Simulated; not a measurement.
Theory: DFT PBE, scalar-relativistic, plane waves, PAW. Several structures of BeCl3 were relaxed, and the powder pattern of one of them was computed from 10° to 70° in 2θ (λ = 1.5406 Å; lines under 1 % are left out).

Cu Kα1 powder pattern (kinematic, no thermal factors).
```json
{"2θ (°)": "19.75", "relative intensity": "65"}
{"2θ (°)": "28.08", "relative intensity": "24"}
{"2θ (°)": "34.57", "relative intensity": "100"}
{"2θ (°)": "40.13", "relative intensity": "59"}
{"2θ (°)": "45.11", "relative intensity": "22"}
{"2θ (°)": "49.69", "relative intensity": "8"}
{"2θ (°)": "58.05", "relative intensity": "34"}
{"2θ (°)": "61.94", "relative intensity": "10"}
{"2θ (°)": "65.70", "relative intensity": "3"}
{"2θ (°)": "69.35", "relative intensity": "31"}
```

Task: Which structure gives it?
A.

Space group Pm-3m (No. 221). a = 4.491 Å, b = 4.491 Å, c = 4.491 Å, α = 90.00°, β = 90.00°, γ = 90.00°
```tsv
atom	site	symmetry	x	y	z
Be	1a	m-3m	0.0000	0.0000	0.0000
Cl	3d	4/mm.m	0.5000	0.0000	0.0000
```

B.

Space group R-3c:H (No. 167). a = 5.736 Å, b = 5.736 Å, c = 15.462 Å, α = 90.00°, β = 90.00°, γ = 120.00°
```csv
atom,site,symmetry,x,y,z
Be,6b,-3.,0.0000,0.0000,0.5000
Cl,18e,.2,0.6824,0.6667,0.4167
```

C.

Space group P6_322 (No. 182). a = 5.785 Å, b = 5.785 Å, c = 5.023 Å, α = 90.00°, β = 90.00°, γ = 120.00°
| atom | site | symmetry | x | y | z |
| --- | --- | --- | --- | --- | --- |
| Be | 2c | 3.2 | 0.3333 | 0.6667 | 0.2500 |
| Cl | 6g | .2. | 0.3420 | 0.0000 | 0.0000 |

Result: A. Its strongest line, at 2θ = 34.57°, has d = λ/(2 sin θ) = 2.593 Å and is the (1 1 1) reflection of the conventional Pm-3m cell with a = 4.491 Å. The others have their strongest lines at 35.8° (B); 35.8° (C).

The cells needn't be stable.
